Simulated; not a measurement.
Na2Te built on the antifluorite prototype, relaxed with r2SCAN. The symmetry is Fm-3m (No. 225, cubic); conventional cell a = 7.278 Å, 32.13 Å³ an atom. Te is surrounded by 8 Na at 3.15 Å; Na is surrounded by 4 Te at 3.15 Å.

The axes x, y and z are those of this cell:
```xyz
3
Lattice="0.0000 3.6391 3.6391 3.6391 0.0000 3.6391 3.6391 3.6391 0.0000" Properties=species:S:1:pos:R:3 pbc="T T T"
Te    0.0000    0.0000    0.0000
Na    1.8195    1.8195    1.8195
Na    5.4586    5.4586    5.4586
```

Unstrained: With PBE the gap is 2.088 eV and direct, at Γ. With r2SCAN the gap is 2.668 eV and direct, at Γ. With HSE06 the gap is 2.886 eV and direct, at Γ. Meshes: PBE 6×6×6, r2SCAN 6×6×6, HSE06 4×4×4. Strains are changes of length per length. After each strain the atoms were relaxed again with r2SCAN within the symmetry that the strain leaves, so tilts or polar shifts that break it weren't tested; points keep the names that they have in the unstrained zone. No spin polarisation and no zero-point or thermal motion.

Q: Apply uniaxial +2.05 % along [111], other directions held. How far does the gap move, against the unstrained cell?

A: PBE: the gap goes from 2.088 to 2.012 eV (-0.076 eV); with r2SCAN the top three valence levels at Γ, degenerate before, become 2+1 from the top over 61 meV. r2SCAN: the gap goes from 2.668 to 2.586 eV (-0.082 eV). HSE06: the gap goes from 2.886 to 2.803 eV (-0.083 eV). The r2SCAN energy rises by 1.5 meV an atom.

Q: Estimate what biaxial -0.71 % in x and y, z held does to the gap.

A: PBE: the gap goes from 2.088 to 2.121 eV (+0.033 eV); with r2SCAN the top three valence levels at Γ, degenerate before, become 2+1 from the top over 15 meV. r2SCAN: the gap goes from 2.668 to 2.705 eV (+0.037 eV). HSE06: the gap goes from 2.886 to 2.923 eV (+0.037 eV). The r2SCAN energy rises by 0.5 meV an atom.

Q: Apply uniaxial -1.44 % along x, other directions held. How far does the gap move, against the unstrained cell?

A: PBE: the gap goes from 2.088 to 2.107 eV (+0.019 eV); with r2SCAN the top three valence levels at Γ, degenerate before, become 1+2 from the top over 29 meV. r2SCAN: the gap goes from 2.668 to 2.691 eV (+0.023 eV). HSE06: the gap goes from 2.886 to 2.909 eV (+0.023 eV). The r2SCAN energy rises by 0.8 meV an atom.

No spin-orbit coupling is included; it can move band edges with weight on the heavy atoms by tenths of an eV.

The meshes of the hybrids are coarse, so their gaps aren't converged to the digits shown.

The splittings at Γ are without spin-orbit coupling, which regroups them where it is of like size or larger.

Wall time of the runs with 3 atoms in the input: PBE single point (4 runs), 2.1 to 2.6 s each; r2SCAN single point (4 runs), 4.9 to 6.3 s each; HSE06 single point (4 runs), 39 to 69 s each. They ran on 2 to 4 threads of Arm Neoverse N1. Launch command of the longest: `dft run input.yaml --threads 2 --pin off --max-ram 2211MiB --backend cpu --events-out ev --progress --plain --runs-dir out`. Each time covers all that its run computed. The hosts were shared, and the program was a development build.
